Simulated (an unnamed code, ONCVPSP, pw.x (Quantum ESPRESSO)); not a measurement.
## From atom to crystal: ONCV potential for Ra (Z = 88)

* Element: Ra
* Generator: ONCVPSP 4.0.1.1 (patched build)
* Type: optimised norm-conserving Vanderbilt (ONCV)
* Functional: PBE
* Relativity: scalar-relativistic
* Frozen core: [Xe] 4f14 5d10
* Valence charge: 10
* Reference configuration: 6s2 6p6 7s2
* Partial waves: 6s+7s: rc 2.45 bohr, ncon 4, nbas 8, qcut 4.5 1/bohr, 3 projectors, debl 1.6 Ha; 6p: rc 2.65 bohr, ncon 4, nbas 8, qcut 4.4 1/bohr, 2 projectors, debl 2.5 Ha; d scattering state at 0.4 Ha: rc 2.45 bohr, ncon 4, nbas 7, qcut 4.7 1/bohr, local
* Local potential: the d channel
* Core correction: Teter function, fcfact 3.75, rcfact 1.4

In the d channel the program set the typed energies aside and used 0.050 Ha.

Atomic tests: cutoffs needed: 7.8 Ha and 9.3 Ha (the cutoffs (Ha) at which the residual kinetic energy of the hardest occupied pseudo-wave falls to 1 and 0.1 mHa per electron); ghost test: no bound ghost flagged; GHOST(+) flagged for s at 247.7 eV; largest excitation error: -6.1 meV (all-electron minus pseudo) for 6s2 6p6 7s0, out of 4 test configurations.

Crystal test: bcc Ra in pw.x 7.5, no spin, 9³ k-points, Fermi–Dirac smearing 0.01 Ry, cutoffs 50/200 Ry. The reference is all-electron LAPW (unnamed code) with the same functional, mesh and smearing; V0 and B0 come from Birch–Murnaghan fits to the pressures at five volumes. Errors are pseudo minus all-electron; Δ is the rms difference of the E(V) curves that follow from these fits, minima aligned, over ±6 % about the mean V0. Mesh and smearing are coarse, so the numbers serve the comparison and aren't converged zero-temperature values; the lattice is a test structure that the element need not adopt.

```csv
V (Å³/atom),P all-electron (GPa),P pseudo (GPa)
64.820,0.81,0.89
66.526,0.56,0.62
68.232,0.34,0.39
69.938,0.13,0.18
71.644,-0.05,-0.01
```

All-electron: a0 = 5.221 Å (V0 = 71.15 Å³/atom), B0 = 7.5 GPa.

Pseudopotential: mean pressure error (GPa): +0.05; a0 (Å): 5.230; a0 error (%): +0.17; B0 error (%): +2.0; Δ (meV/atom): 0.6.

**Question.** At the middle volume, how do free energy and pressure move when the wave cutoff is lowered (ecutrho kept at four times it)?

**Answer.**

```tsv
cutoff (Ry)	shift of F (meV/atom)	shift of P (GPa)
22	+2.8	+0.00
30	+1.4	+0.01
40	+0.4	+0.00
```

Input at the middle volume:

```
&control
  calculation='scf', prefix='x', pseudo_dir='./', outdir='./tmp', tstress=.true., disk_io='none'
/
&system
  ibrav=0, nat=1, ntyp=1, ecutwfc=50, ecutrho=200, nbnd=12,
  occupations='smearing', smearing='fd', degauss=0.01
/
&electrons
  conv_thr=1e-09, mixing_beta=0.4, electron_maxstep=70
/
ATOMIC_SPECIES
Ra 1.0 Ra.UPF
CELL_PARAMETERS angstrom
  -2.57420247 2.57420247 2.57420247
  2.57420247 -2.57420247 2.57420247
  2.57420247 2.57420247 -2.57420247
ATOMIC_POSITIONS crystal
Ra 0.0000 0.0000 0.0000
K_POINTS automatic
9 9 9 0 0 0
```

```bash
pw.x < Ra.scf.in > Ra.scf.out
```

Lines of the output:

```
Message from routine setup:
     using ibrav=0 with symmetry is DISCOURAGED, use correct ibrav instead
     lattice parameter (alat)  =       8.4256  a.u.
     unit-cell volume          =     460.4524 (a.u.)^3
     number of electrons       =        10.00
     number of Kohn-Sham states=           12
     kinetic-energy cutoff     =      50.0000  Ry
     charge density cutoff     =     200.0000  Ry
     scf convergence threshold =      1.0E-09
     Exchange-correlation= PBE
     number of k points=    35  Fermi-Dirac smearing, width (Ry)=  0.0100
     iteration #  1     ecut=    50.00 Ry     beta= 0.40
     total energy              =     -53.65484210 Ry
     estimated scf accuracy    <       0.00141491 Ry
     iteration #  2     ecut=    50.00 Ry     beta= 0.40
     total energy              =     -53.65494138 Ry
     estimated scf accuracy    <       0.00032318 Ry
     iteration #  3     ecut=    50.00 Ry     beta= 0.40
     total energy              =     -53.65500358 Ry
     estimated scf accuracy    <       0.00002815 Ry
     iteration #  4     ecut=    50.00 Ry     beta= 0.40
     total energy              =     -53.65500632 Ry
     estimated scf accuracy    <       0.00000052 Ry
     iteration #  5     ecut=    50.00 Ry     beta= 0.40
     total energy              =     -53.65500638 Ry
     estimated scf accuracy    <       0.00000003 Ry
     iteration #  6     ecut=    50.00 Ry     beta= 0.40
     total energy              =     -53.65500639 Ry
     estimated scf accuracy    <       0.00000003 Ry
     iteration #  7     ecut=    50.00 Ry     beta= 0.40
     total energy              =     -53.65500639 Ry
     estimated scf accuracy    <          1.5E-09 Ry
     iteration #  8     ecut=    50.00 Ry     beta= 0.40
     the Fermi energy is     6.1829 ev
!    total energy              =     -53.65500639 Ry
     estimated scf accuracy    <          3.7E-11 Ry
     smearing contrib. (-TS)   =      -0.00511416 Ry
     The total energy is F=E-TS. E is the sum of the following terms:
     one-electron contribution =     -10.50657822 Ry
     hartree contribution      =       7.39829622 Ry
     xc contribution           =     -13.13586162 Ry
     ewald contribution        =     -37.40574861 Ry
     convergence has been achieved in   8 iterations
          total   stress  (Ry/bohr**3)                   (kbar)     P=        3.89
     Message from routine punch:
     Nothing written, as per user request (disk_io='none')
```

The run at the middle volume (35 k-points, 8 iterations) took about 26 s on one core of a shared host (Neoverse-N1, 64 threads, 124 GiB, load 53).
